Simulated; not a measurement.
Computed with DFT PBE, scalar-relativistic, plane waves, PAW. All cells share a 420 eV cutoff and Γ-centred k meshes spaced at most about 0.3 Å⁻¹ (2π included). No spin polarisation.

All energies are static (0 K, no zero-point motion).

Compare these two cells of Zn₅CdS₆, each relaxed at this level.

A.

```cif
data_structure
_symmetry_space_group_name_H-M 'P3m1'
_symmetry_Int_Tables_number 156
_cell_length_a 3.8966
_cell_length_b 3.8966
_cell_length_c 19.2285
_cell_angle_alpha 90.000
_cell_angle_beta 90.000
_cell_angle_gamma 120.000
_cell_volume 252.85
loop_
_atom_site_label
_atom_site_type_symbol
_atom_site_symmetry_multiplicity
_atom_site_Wyckoff_symbol
_atom_site_fract_x
_atom_site_fract_y
_atom_site_fract_z
_atom_site_occupancy
Zn1 Zn 1 a 0.00000 0.00000 0.00887 1
Zn2 Zn 1 c 0.66667 0.33333 0.65790 1
Zn3 Zn 1 a 0.00000 0.00000 0.49560 1
Zn4 Zn 1 b 0.33333 0.66667 0.33329 1
Zn5 Zn 1 c 0.66667 0.33333 0.17095 1
Cd1 Cd 1 b 0.33333 0.66667 0.83047 1
S1 S 1 a 0.00000 0.00000 0.88695 1
S2 S 1 b 0.33333 0.66667 0.69800 1
S3 S 1 c 0.66667 0.33333 0.53546 1
S4 S 1 a 0.00000 0.00000 0.37316 1
S5 S 1 b 0.33333 0.66667 0.21085 1
S6 S 1 c 0.66667 0.33333 0.04851 1
```

B.

```cif
data_structure
_symmetry_space_group_name_H-M 'P3m1'
_symmetry_Int_Tables_number 156
_cell_length_a 3.8936
_cell_length_b 3.8936
_cell_length_c 19.2772
_cell_angle_alpha 90.000
_cell_angle_beta 90.000
_cell_angle_gamma 120.000
_cell_volume 253.10
loop_
_atom_site_label
_atom_site_type_symbol
_atom_site_symmetry_multiplicity
_atom_site_Wyckoff_symbol
_atom_site_fract_x
_atom_site_fract_y
_atom_site_fract_z
_atom_site_occupancy
Zn1 Zn 1 b 0.33333 0.66667 0.99588 1
Zn2 Zn 1 b 0.33333 0.66667 0.67100 1
Zn3 Zn 1 c 0.66667 0.33333 0.15794 1
Zn4 Zn 1 c 0.66667 0.33333 0.50861 1
Zn5 Zn 1 c 0.66667 0.33333 0.83343 1
Cd1 Cd 1 b 0.33333 0.66667 0.33620 1
S1 S 1 b 0.33333 0.66667 0.11831 1
S2 S 1 b 0.33333 0.66667 0.46847 1
S3 S 1 b 0.33333 0.66667 0.79344 1
S4 S 1 c 0.66667 0.33333 0.27982 1
S5 S 1 c 0.66667 0.33333 0.63103 1
S6 S 1 c 0.66667 0.33333 0.95586 1
```

Task: Which form is favoured at zero pressure, and by what margin per atom?

Result: They are level within the accuracy (2 meV/atom apart, with A the lower in these runs). A has Zn and Cd ordered on zinc blende sites, space group P3m1 (No. 156), 21.1 Å³/atom and a gap of 1.53 eV on its mesh; B has Zn and Cd ordered on wurtzite sites, space group P3m1 (No. 156), 21.1 Å³/atom and a gap of 1.58 eV. In A, Zn on its first site is surrounded by 4 S at 2.34–2.38 Å; Cd is surrounded by 4 S at 2.50–2.55 Å; S on its first site is surrounded by 1 Zn at 2.34 Å and 3 Cd at 2.50 Å; 9 more sites not described. In B, Zn on its first site is surrounded by 4 S at 2.36–2.38 Å; Cd has 4 S at 2.50–2.55 Å; around S on its first site lie 4 Zn at 2.36–2.37 Å; 9 more sites not described. Both come from invented guesses. Shaken at random and relaxed again, B came back. The lowest form computed isn't among them: it has Zn and Cd ordered on wurtzite sites, space group P31m (No. 157), 21.1 Å³/atom and lies 8 meV/atom below the best shown.

Kohn–Sham gaps at this level usually fall short of measured ones. Cells without such a test can be saddle points. Some structure types and database cells were kept out of the candidates from the start, so a known form may be missing.
